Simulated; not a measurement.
Computed with an electronic-structure code, DFT PBE, scalar-relativistic, plane waves, PAW. Settings: cutoff 420 eV, Γ-centred meshes spaced at most about 0.3 Å⁻¹, and about 0.25 Å⁻¹ or finer for metals (2π included), Gaussian smearing. Spin is collinear in cells that carry moments; the others ran without spin or lost their moments.

These are static total energies at zero pressure.

Two relaxed structures of TiCuF4:

1. (parallel moments up to 0.7 μB)

```yaml
crystal:
  lattice:
    - [3.36628, -3.69939, 0.00000]
    - [3.36628, 3.69939, 0.00000]
    - [0.00000, 0.00000, 3.24705]
  atoms:
    - { symbol: Ti, position: [0.00000, 0.00000, 0.00000] }
    - { symbol: Cu, position: [0.50000, 0.50000, 0.50000] }
    - { symbol: F, position: [0.17071, 0.82929, 0.50000] }
    - { symbol: F, position: [0.82929, 0.17071, 0.50000] }
    - { symbol: F, position: [0.28709, 0.28709, 0.00000] }
    - { symbol: F, position: [0.71291, 0.71291, 0.00000] }
```

2. (no moments)

```yaml
crystal:
  lattice:
    - [3.63532, -3.75768, 0.00000]
    - [3.63532, 3.75768, 0.00000]
    - [0.00000, 0.00000, 2.81310]
  atoms:
    - { symbol: Ti, position: [0.00000, 0.00000, 0.00000] }
    - { symbol: Cu, position: [0.50000, 0.50000, 0.50000] }
    - { symbol: F, position: [0.19826, 0.80174, 0.50000] }
    - { symbol: F, position: [0.80174, 0.19826, 0.50000] }
    - { symbol: F, position: [0.26289, 0.26289, 0.00000] }
    - { symbol: F, position: [0.73711, 0.73711, 0.00000] }
```

Task: Which magnetic state is lower, and by how much?

Result: Cell 1 is lower, by 16 meV/atom. The two are one arrangement of atoms in two magnetic states, so this is the energy between those states, with the strain that each brings. Cell 1 has Ti and Cu ordered on rutile sites, space group Cmmm (No. 65), 13.5 Å³/atom and a gap of 0.38 eV on its mesh; cell 2 has space group Cmmm (No. 65), 12.8 Å³/atom and no gap. The lower one is the more open, so pressure narrows the difference. Both come from invented guesses.

The k mesh leaves some 4 meV/atom of noise in the energy of each metallic cell. Kohn–Sham gaps at this level usually fall short of measured ones. In such compounds of Cu and Ti a zero gap at this level may well be an artefact, since no Hubbard U is applied. In Cmmm at 12.8 Å³/atom an odd number of electrons in the primitive cell allows no gap without spin; a larger cell or a magnetic state could open one. The magnetic state reached may not be the lowest.
